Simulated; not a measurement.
The calculation used DFT PBE, scalar-relativistic, plane waves, PAW. All cells share a 420 eV cutoff and Γ-centred k meshes spaced at most about 0.3 Å⁻¹ (about 0.25 or finer for metals, 2π included). No spin polarisation.

All energies are static (0 K, no zero-point motion).

Question: Which of these relaxed structures of Lu3Zn2Ge is the lowest in energy?
A.

```cif
data_structure
_symmetry_space_group_name_H-M 'P-6m2'
_symmetry_Int_Tables_number 187
_cell_length_a 8.0082
_cell_length_b 8.0082
_cell_length_c 3.6762
_cell_angle_alpha 90.000
_cell_angle_beta 90.000
_cell_angle_gamma 120.000
_cell_volume 204.17
loop_
_atom_site_label
_atom_site_type_symbol
_atom_site_symmetry_multiplicity
_atom_site_Wyckoff_symbol
_atom_site_fract_x
_atom_site_fract_y
_atom_site_fract_z
_atom_site_occupancy
Lu1 Lu 3 k 0.52260 0.47740 0.50000 1
Zn1 Zn 1 d 0.33333 0.66667 0.50000 1
Zn2 Zn 1 e 0.66667 0.33333 0.00000 1
Ge1 Ge 1 b 0.00000 0.00000 0.50000 1
```

B.

```cif
data_structure
_symmetry_space_group_name_H-M 'P6/mmm'
_symmetry_Int_Tables_number 191
_cell_length_a 5.5316
_cell_length_b 5.5316
_cell_length_c 5.8441
_cell_angle_alpha 90.000
_cell_angle_beta 90.000
_cell_angle_gamma 120.000
_cell_volume 154.87
loop_
_atom_site_label
_atom_site_type_symbol
_atom_site_symmetry_multiplicity
_atom_site_Wyckoff_symbol
_atom_site_fract_x
_atom_site_fract_y
_atom_site_fract_z
_atom_site_occupancy
Lu1 Lu 1 b 0.00000 0.00000 0.50000 1
Lu2 Lu 2 d 0.33333 0.66667 0.50000 1
Zn1 Zn 2 c 0.33333 0.66667 0.00000 1
Ge1 Ge 1 a 0.00000 0.00000 0.00000 1
```

Answer: B. The other, A, lies 0.38 eV/atom higher. Forms: B P6/mmm; A P-6m2. Counting Lu or Zn atoms around Ge (for each partner element, those within 1.25 times its shortest distance or 1.15 times the sum of covalent radii, where it is the nearest in units of that sum or under 1.3; the shortest distance is added where it is long for a bond): B has Ge 2; A has Ge 6 from 4.0 Å. Both come from invented guesses. The lowest form computed isn't among them: it has space group P4mm (No. 99), 23.3 Å³/atom and lies 0.52 eV/atom below the best shown. Even the lowest of the cells shown lies +0.43 eV/atom against the elements.

Cells relaxed within their symmetry can be saddle points. Some candidate types were left out of the draw beforehand, so a known form may be missing.
